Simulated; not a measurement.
Cu Kα1 powder pattern (kinematic, no thermal factors).
2θ (°) (relative intensity): 15.71 (17), 22.29 (13), 27.39 (100), 35.60 (6), 39.13 (6), 45.49 (68), 48.42 (4), 51.23 (3), 53.92 (40), 59.06 (3), 61.53 (3), 66.30 (10), 68.61 (2), 70.90 (2), 73.15 (15), 77.58 (1), 84.09 (21), 88.38 (2)

The pattern is computed from a structure relaxed with DFT PBE, scalar-relativistic, plane waves, PAW. No spin polarisation. Its elements are Mg, S, Zn.

Task: Give the structure.

Result: Mg$_{3}$ZnS$_{4}$.
Space group P-43m (No. 215). a = 5.635 Å, b = 5.635 Å, c = 5.635 Å, α = 90.00°, β = 90.00°, γ = 90.00°
```tsv
atom	site	symmetry	x	y	z
Mg	3c	-42.m	0.5000	0.0000	0.5000
Zn	1a	-43m	0.0000	0.0000	0.0000
S	4e	.3m	0.2441	0.7559	0.7559
```

A pattern alone doesn't exclude other cells with like lines; this is the one computed.

The cell was found from a structure generator's guess, not taken from experiment.

Wall time of the runs with 8 atoms in the input, where recorded: PBE cell relaxation, 15 s; PBE single point, 1.8 min. They ran on one thread of Intel Xeon 6975P-C (Granite Rapids). This isn't a like-for-like benchmark. The hosts were shared, so the times are rough. The program was a development build.
